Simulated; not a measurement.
**Band table of BaSn$_{2}$**

```
Ba Sn
1.0
     4.75616    0.00000    0.00000
    -2.37808    4.11896    0.00000
     0.00000    0.00000    5.57432
Ba Sn
1 2
Direct
  0.00000 0.00000 0.50000
  0.66667 0.33333 0.89522
  0.33333 0.66667 0.10478
```

The cell comes from a relaxation on PAW files under the same functional, begun from a database entry that needn't be the ground state.

Level of theory: DFT with PBE, scalar-relativistic, in the program; a Γ-centred 9×9×7 k mesh, Fermi–Dirac smearing of 0.05 eV, no spin polarisation. LAPW: all electrons, basis error target 0.5 meV/atom.

Spin–orbit coupling is left out, which matters for the heavy atoms.

Path points, in fractions of the reciprocal vectors: Γ (0.000, 0.000, 0.000), M (0.500, 0.000, 0.000), K (0.333, 0.333, 0.000), A (0.000, 0.000, 0.500), L (0.500, 0.000, 0.500), H (0.333, 0.333, 0.500). Levels in eV from the Fermi level; bands 19 to 42, counted from the lowest band of the run. The gap is under 0.03 eV, the pressure 0.01 GPa.

```
# k(1/Å) point b19 b20 b21 b22 b23 b24 b25 b26 b27 b28 b29 b30 b31 b32 b33 b34 b35 b36 b37 b38 b39 b40 b41 b42
0.000 Γ -21.59 -21.59 -21.50 -21.50 -21.42 -21.39 -21.34 -21.34 -21.31 -21.31 -13.80 -13.57 -13.57 -9.57 -4.08 -1.35 -1.30 -1.30 0.24 1.92 1.92 2.60 2.80 2.80
0.109 - -21.59 -21.59 -21.50 -21.50 -21.42 -21.39 -21.35 -21.35 -21.31 -21.31 -13.80 -13.59 -13.58 -9.52 -4.21 -1.41 -1.33 -1.29 0.42 1.54 1.87 2.67 2.80 2.84
0.218 - -21.59 -21.59 -21.49 -21.49 -21.41 -21.40 -21.35 -21.35 -21.31 -21.31 -13.79 -13.63 -13.58 -9.37 -4.54 -1.67 -1.42 -1.14 0.73 1.16 1.76 2.38 2.82 2.82
0.327 - -21.60 -21.58 -21.49 -21.48 -21.42 -21.41 -21.36 -21.35 -21.31 -21.30 -13.77 -13.69 -13.60 -9.14 -5.02 -1.97 -1.55 -0.93 0.56 1.43 1.66 1.93 2.88 2.92
0.436 - -21.60 -21.57 -21.48 -21.46 -21.44 -21.40 -21.37 -21.35 -21.31 -21.30 -13.76 -13.75 -13.61 -8.83 -5.55 -2.26 -1.68 -0.74 0.40 1.41 1.56 1.80 3.15 3.25
0.545 - -21.60 -21.56 -21.48 -21.46 -21.45 -21.39 -21.38 -21.35 -21.32 -21.30 -13.81 -13.74 -13.62 -8.46 -6.11 -2.51 -1.80 -0.58 0.29 1.10 1.48 2.04 3.48 3.84
0.654 - -21.60 -21.55 -21.48 -21.47 -21.44 -21.39 -21.38 -21.35 -21.32 -21.30 -13.84 -13.73 -13.63 -8.08 -6.61 -2.67 -1.87 -0.45 0.13 0.94 1.43 2.35 3.83 4.23
0.763 M -21.60 -21.54 -21.48 -21.48 -21.43 -21.40 -21.38 -21.35 -21.33 -21.30 -13.86 -13.73 -13.63 -7.86 -6.86 -2.72 -1.90 -0.38 0.03 0.90 1.41 2.54 4.00 4.19
0.826 - -21.60 -21.54 -21.48 -21.48 -21.43 -21.40 -21.38 -21.35 -21.33 -21.30 -13.86 -13.73 -13.64 -7.85 -6.86 -2.74 -1.97 -0.45 0.15 0.95 1.49 2.52 4.02 4.13
0.889 - -21.60 -21.53 -21.48 -21.47 -21.43 -21.40 -21.38 -21.35 -21.33 -21.30 -13.85 -13.72 -13.65 -7.81 -6.87 -2.84 -2.10 -0.64 0.44 1.13 1.70 2.47 3.97 4.07
0.951 - -21.60 -21.53 -21.48 -21.47 -21.43 -21.41 -21.39 -21.34 -21.33 -21.30 -13.84 -13.72 -13.67 -7.75 -6.88 -3.02 -2.16 -0.88 0.74 1.47 1.87 2.51 3.75 4.10
1.014 - -21.61 -21.52 -21.49 -21.46 -21.43 -21.41 -21.40 -21.34 -21.33 -21.30 -13.82 -13.72 -13.69 -7.66 -6.91 -3.24 -2.13 -1.13 0.99 1.88 1.94 2.74 3.52 4.06
1.077 - -21.61 -21.52 -21.49 -21.46 -21.43 -21.42 -21.40 -21.34 -21.33 -21.30 -13.81 -13.72 -13.72 -7.54 -6.98 -3.43 -2.04 -1.37 1.24 1.80 2.41 3.06 3.35 3.95
1.140 - -21.61 -21.51 -21.50 -21.45 -21.43 -21.42 -21.41 -21.34 -21.33 -21.29 -13.79 -13.74 -13.72 -7.41 -7.09 -3.55 -1.91 -1.58 1.46 1.70 2.66 3.35 3.40 3.79
1.203 K -21.61 -21.50 -21.50 -21.44 -21.44 -21.42 -21.41 -21.33 -21.33 -21.29 -13.77 -13.77 -13.72 -7.24 -7.24 -3.60 -1.76 -1.76 1.60 1.60 2.68 3.49 3.60 3.60
1.329 - -21.61 -21.52 -21.49 -21.45 -21.44 -21.41 -21.41 -21.34 -21.33 -21.29 -13.80 -13.73 -13.72 -7.66 -6.85 -3.44 -2.01 -1.40 1.48 1.51 2.66 3.11 3.32 3.76
1.455 - -21.61 -21.54 -21.47 -21.46 -21.45 -21.41 -21.39 -21.35 -21.32 -21.30 -13.80 -13.73 -13.68 -8.14 -6.36 -3.05 -2.12 -1.05 1.22 1.48 2.22 2.63 2.86 4.12
1.581 - -21.60 -21.56 -21.47 -21.47 -21.44 -21.41 -21.37 -21.35 -21.32 -21.30 -13.77 -13.75 -13.64 -8.60 -5.82 -2.53 -2.09 -0.84 1.02 1.58 1.79 2.12 2.47 3.98
1.706 - -21.60 -21.57 -21.48 -21.48 -21.42 -21.41 -21.36 -21.35 -21.31 -21.30 -13.76 -13.71 -13.61 -9.00 -5.23 -1.98 -1.94 -0.88 0.89 1.56 1.72 1.84 2.32 3.58
1.832 - -21.59 -21.58 -21.49 -21.49 -21.41 -21.40 -21.35 -21.35 -21.31 -21.31 -13.78 -13.65 -13.59 -9.31 -4.68 -1.70 -1.56 -1.08 0.99 0.99 1.79 2.25 2.47 3.22
1.958 - -21.59 -21.59 -21.50 -21.50 -21.42 -21.39 -21.35 -21.35 -21.31 -21.31 -13.79 -13.59 -13.58 -9.50 -4.25 -1.44 -1.35 -1.27 0.48 1.46 1.86 2.62 2.74 2.95
2.084 Γ -21.59 -21.59 -21.50 -21.50 -21.42 -21.39 -21.34 -21.34 -21.31 -21.31 -13.80 -13.57 -13.57 -9.57 -4.08 -1.35 -1.30 -1.30 0.24 1.92 1.92 2.60 2.80 2.80
2.164 - -21.59 -21.59 -21.50 -21.50 -21.42 -21.39 -21.34 -21.34 -21.31 -21.31 -13.81 -13.57 -13.57 -9.55 -4.15 -1.30 -1.28 -1.28 0.27 1.77 1.77 2.64 2.83 2.83
2.245 - -21.59 -21.59 -21.50 -21.50 -21.42 -21.39 -21.34 -21.34 -21.31 -21.31 -13.82 -13.57 -13.57 -9.49 -4.32 -1.23 -1.23 -1.18 0.37 1.48 1.48 2.70 2.71 2.71
2.325 - -21.59 -21.59 -21.50 -21.50 -21.42 -21.39 -21.34 -21.34 -21.31 -21.31 -13.84 -13.57 -13.57 -9.39 -4.56 -1.14 -1.14 -1.03 0.51 1.16 1.16 2.49 2.49 2.66
2.406 - -21.59 -21.59 -21.50 -21.50 -21.42 -21.39 -21.34 -21.34 -21.31 -21.31 -13.87 -13.57 -13.57 -9.29 -4.80 -1.03 -1.03 -0.88 0.70 0.87 0.87 2.27 2.27 2.49
2.486 - -21.59 -21.59 -21.50 -21.50 -21.42 -21.39 -21.34 -21.34 -21.31 -21.31 -13.89 -13.57 -13.57 -9.19 -5.02 -0.92 -0.92 -0.76 0.62 0.62 0.90 2.08 2.08 2.28
2.567 - -21.59 -21.59 -21.50 -21.50 -21.42 -21.39 -21.34 -21.34 -21.31 -21.31 -13.91 -13.57 -13.57 -9.11 -5.16 -0.81 -0.81 -0.67 0.44 0.44 1.06 1.97 1.97 2.11
2.647 A -21.59 -21.59 -21.50 -21.50 -21.42 -21.39 -21.34 -21.34 -21.31 -21.31 -13.91 -13.57 -13.57 -9.09 -5.21 -0.77 -0.77 -0.64 0.37 0.37 1.12 1.93 1.93 2.05
2.756 - -21.59 -21.59 -21.50 -21.50 -21.42 -21.39 -21.35 -21.35 -21.31 -21.31 -13.90 -13.58 -13.57 -9.06 -5.19 -1.56 -0.96 -0.13 0.34 0.58 1.37 2.03 2.05 2.13
2.865 - -21.59 -21.59 -21.49 -21.49 -21.41 -21.40 -21.35 -21.35 -21.31 -21.31 -13.89 -13.62 -13.58 -8.98 -5.17 -2.31 -1.31 -0.41 0.63 0.99 1.84 2.33 2.42 2.51
2.974 - -21.60 -21.58 -21.49 -21.48 -21.42 -21.41 -21.36 -21.35 -21.31 -21.30 -13.86 -13.67 -13.59 -8.84 -5.25 -2.81 -1.66 -0.82 0.75 1.45 2.08 2.79 2.92 3.23
3.083 - -21.60 -21.57 -21.48 -21.47 -21.44 -21.40 -21.37 -21.35 -21.31 -21.30 -13.83 -13.73 -13.60 -8.65 -5.53 -2.94 -1.95 -1.20 0.79 1.92 2.23 2.96 3.34 3.87
3.192 - -21.60 -21.56 -21.48 -21.45 -21.45 -21.39 -21.38 -21.35 -21.32 -21.30 -13.81 -13.77 -13.61 -8.43 -5.94 -2.79 -2.16 -1.54 0.83 2.27 2.42 2.73 3.87 4.17
3.301 - -21.60 -21.55 -21.48 -21.47 -21.44 -21.39 -21.38 -21.35 -21.32 -21.30 -13.82 -13.78 -13.62 -8.22 -6.31 -2.50 -2.30 -1.85 0.86 2.15 2.58 2.90 4.23 4.38
3.410 L -21.60 -21.54 -21.48 -21.48 -21.44 -21.40 -21.38 -21.35 -21.33 -21.30 -13.83 -13.78 -13.62 -8.12 -6.46 -2.34 -2.23 -2.11 0.87 2.07 2.53 3.16 4.15 4.49
3.473 - -21.60 -21.54 -21.48 -21.48 -21.43 -21.40 -21.38 -21.35 -21.33 -21.30 -13.83 -13.78 -13.62 -8.11 -6.49 -2.43 -2.16 -2.10 0.92 2.04 2.54 3.10 4.15 4.43
3.536 - -21.60 -21.54 -21.48 -21.47 -21.43 -21.40 -21.38 -21.35 -21.33 -21.30 -13.82 -13.78 -13.64 -8.06 -6.55 -2.55 -2.08 -2.05 1.06 1.96 2.55 3.01 4.13 4.34
3.599 - -21.61 -21.53 -21.48 -21.47 -21.43 -21.41 -21.39 -21.35 -21.33 -21.30 -13.81 -13.77 -13.65 -7.98 -6.66 -2.66 -2.01 -1.97 1.27 1.80 2.53 2.97 4.04 4.33
3.662 - -21.61 -21.52 -21.49 -21.46 -21.43 -21.41 -21.40 -21.34 -21.33 -21.29 -13.80 -13.77 -13.67 -7.88 -6.81 -2.76 -1.95 -1.88 1.52 1.60 2.47 3.03 3.91 4.15
3.725 - -21.61 -21.52 -21.49 -21.45 -21.43 -21.41 -21.40 -21.34 -21.33 -21.29 -13.78 -13.77 -13.70 -7.74 -6.98 -2.83 -1.90 -1.81 1.40 1.76 2.39 3.16 3.81 3.95
3.788 - -21.61 -21.51 -21.50 -21.44 -21.43 -21.42 -21.41 -21.34 -21.33 -21.29 -13.77 -13.76 -13.72 -7.57 -7.18 -2.87 -1.86 -1.77 1.26 1.97 2.28 3.33 3.73 3.76
3.850 H -21.61 -21.50 -21.50 -21.44 -21.44 -21.42 -21.41 -21.33 -21.33 -21.29 -13.77 -13.74 -13.74 -7.38 -7.38 -2.88 -1.80 -1.80 1.21 2.14 2.14 3.46 3.66 3.66
3.976 - -21.61 -21.52 -21.49 -21.45 -21.44 -21.41 -21.41 -21.34 -21.33 -21.29 -13.77 -13.77 -13.70 -7.79 -6.92 -2.83 -2.06 -1.64 1.37 1.81 2.40 3.21 3.50 4.09
4.102 - -21.61 -21.54 -21.47 -21.46 -21.45 -21.41 -21.39 -21.35 -21.32 -21.29 -13.79 -13.77 -13.66 -8.17 -6.37 -2.67 -2.46 -1.40 1.26 1.93 2.65 2.92 3.16 4.38
4.228 - -21.60 -21.56 -21.47 -21.47 -21.44 -21.41 -21.37 -21.35 -21.32 -21.30 -13.82 -13.74 -13.63 -8.50 -5.81 -2.81 -2.39 -1.08 0.87 2.19 2.63 2.71 2.95 4.28
4.354 - -21.60 -21.57 -21.48 -21.48 -21.42 -21.41 -21.36 -21.35 -21.31 -21.30 -13.85 -13.69 -13.60 -8.76 -5.36 -2.89 -2.01 -0.68 0.53 2.04 2.29 2.35 3.07 3.84
4.480 - -21.60 -21.58 -21.49 -21.49 -21.41 -21.40 -21.35 -21.35 -21.31 -21.30 -13.88 -13.63 -13.58 -8.94 -5.18 -2.49 -1.52 -0.25 0.26 1.52 1.88 2.16 2.65 2.81
4.605 - -21.59 -21.59 -21.50 -21.50 -21.42 -21.39 -21.35 -21.35 -21.31 -21.31 -13.90 -13.59 -13.57 -9.05 -5.19 -1.68 -1.03 0.00 0.16 0.75 1.42 2.03 2.12 2.17
4.731 A -21.59 -21.59 -21.50 -21.50 -21.42 -21.39 -21.34 -21.34 -21.31 -21.31 -13.91 -13.57 -13.57 -9.09 -5.21 -0.77 -0.77 -0.64 0.37 0.37 1.12 1.93 1.93 2.05
```

Timing: the run behind this (3 atoms in its input) took 82 s of wall time on one thread of Arm Neoverse V2, with a peak memory of 0.68 GiB. The command was `dft run input.yaml --threads 1 --pin off --max-ram 3072MiB --backend cpu --events-out ev --progress --plain --runs-dir out`. The host was shared with other jobs. The program was a development build.
